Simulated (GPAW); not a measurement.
AlO:

```
CELL_PARAMETERS angstrom
2.76919 0.00000 0.00000
0.00000 2.76919 0.00000
0.00000 0.00000 2.76919
ATOMIC_POSITIONS crystal
Al 0.50000 0.50000 0.50000
O 0.00000 0.00000 0.00000
```

The cell was built by a generator and needn't be a form met in nature.

- Program: GPAW 26.7.0
- Task: relaxation of cell and atoms
- Functional: AM05
- Potentials or basis: PAW data sets generated in the run's folder for this functional
- Cutoff: 800 eV
- Basis: pw
- k mesh: 8 × 8 × 8
- Occupations: fermi-dirac, width 0.05 eV
- Spin: no spin polarisation

At the start: pressure -4.2 GPa; volume 10.62 Å³/atom.

Q: How do energy, volume and symmetry change on relaxing?

A: Over 3 steps the energy falls by 4.4 meV/atom and the volume is 10.28 Å³/atom (-3.2 %); space group Pm-3m (No. 221, to 0.05 Å).

Step by step:
```
step  energy change (eV)  largest force (eV/Å)  pressure (GPa)  volume (Å³)
   1              0.0000                0.0000           -4.23        21.24
   2             -0.0029                0.0000           -3.47        21.11
   3             -0.0088                0.0000            0.12        20.56
```

Final structure:
```yaml
crystal:
  lattice:
    - [2.73952, 0.00000, 0.00000]
    - [0.00000, 2.73952, 0.00000]
    - [0.00000, 0.00000, 2.73952]
  atoms:
    - { symbol: Al, position: [0.50000, 0.50000, 0.50000] }
    - { symbol: O, position: [0.00000, 0.00000, 0.00000] }
```

Caveat: the real-space grid changes only in steps as the cell moves; an odd number of electrons without spin polarisation forces a metal; a magnetic or distorted state may lie lower.

Cost: the AM05 cell relaxation behind this (2 atoms in its input) took 20 s of wall time on one thread of Arm Neoverse V2. The host was shared, so the time is rough.
